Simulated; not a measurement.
Theory: DFT PBE, scalar-relativistic, plane waves, PAW. Cutoff 420 eV, Γ-centred meshes of about 0.25 Å⁻¹ or finer for metals and 0.3 Å⁻¹ for insulators (2π included), Gaussian smearing. Collinear spin where magnetic atoms keep a moment.

All energies are static (0 K, no zero-point motion).

Compare these two cells of Gd2ZrN3, each relaxed at this level.

A. (ferromagnetic moments up to 6.8 μB)

```xyz
6
Lattice="3.4021 0.0000 0.0000 -1.7011 2.9463 0.0000 0.0000 0.0000 8.4549" Properties=species:S:1:pos:R:3 pbc="T T T"
Gd    1.7011    0.9821    5.6704
Gd    0.0000    1.9642    2.7845
Zr    0.0000    0.0000    0.0000
N     0.0000    1.9642    7.2130
N     1.7011    0.9821    1.2418
N     0.0000    0.0000    4.2274
```

B. (ferromagnetic moments up to 6.8 μB)

```xyz
6
Lattice="-1.7145 1.7145 7.2530 1.7145 -1.7145 7.2530 1.7145 1.7145 -7.2530" Properties=species:S:1:pos:R:3 pbc="T T T"
Gd    0.0000    0.0000    4.8783
Gd    0.0000    0.0000    9.6277
Zr    0.0000    0.0000    0.0000
N     0.0000    0.0000    2.2727
N     0.0000    0.0000   12.2333
N     0.0000    0.0000    7.2530
```

Task: Which is lower in energy, and by how much?

Result: A is lower, by 40 meV/atom. A has Gd and Zr ordered on rock salt sites, space group P-3m1 (No. 164), 14.1 Å³/atom and no gap on its mesh; B has Gd and Zr ordered on rock salt sites, space group I4/mmm (No. 139), 14.2 Å³/atom and no gap. Counting N atoms around Gd and Zr (those within 1.25 times the shortest such distance or 1.15 times the sum of covalent radii), A and B both have Gd 6, Zr 6. Both come from trial cells of a structure search.

The 4f shell of Gd is treated without a Hubbard U, which places its levels poorly. Another magnetic order may lie lower. With atoms moved at random, A came back. B had no clear such test and can be a saddle point.

Wall times, where recorded: PBE cell relaxation (2 runs, 6 atoms), 60 s to 3 min each on one thread; PBE phonon run, 13 min on 3 threads. They ran on AMD EPYC 9R45 (Zen 5). Launch command of the longest: `dft run input.yaml --threads 3 --pin off --max-ram 7680MiB --backend cpu --events-out ev --progress --plain --runs-dir out`. The times give a sense of scale, and aren't a controlled comparison. The hosts were shared, and the program was a development build.
